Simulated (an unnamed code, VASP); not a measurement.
# Two plane-wave programs on Cr

```
Cr
1.0
     0.00000    1.96323    4.33674
     1.38445    0.00000    4.33674
     1.38445    1.96323    0.00000
Cr
2
Direct
  0.13088 0.13088 0.86912
  0.86912 0.86912 0.13088
```

Alike in both runs: task relaxation of cell and atoms; functional r2SCAN; k mesh 8 × 8 × 8; occupations gaussian, width 0.1 eV; no spin polarisation.

|  | VASP | unnamed code |
| --- | --- | --- |
| version | VASP 6.6.1 | unnamed code |
| potentials or method | VASP PAW PBE potentials, release 64 (Cr_pv) | scalar-relativistic, plane waves, PAW |
| plane-wave cutoff (eV) | 600 | 500 |
| valence electrons in the cell | 24 | 28 |

|  | VASP | unnamed code | unnamed code less VASP |
| --- | --- | --- | --- |
| gap on the k mesh at the Fermi level, each at its own relaxed structure (eV) | none | none | - |
| relaxed volume (Å³/atom) | 11.83 | 11.80 | -0.026 |
| relaxed cell length with the largest relative difference (Å) | 4.537 | 4.521 | -0.0158 |

A gap of «none» marks a metal or a gap that the smearing closes. The two sets of potentials don't hold the same shells in valence.

Caveats: the PAW data sets were made with another functional, which shifts forces and pressure a little (VASP); the run has no spin polarisation. Spin polarisation is off, so any magnetic state and its effect on volume and gap are missing.
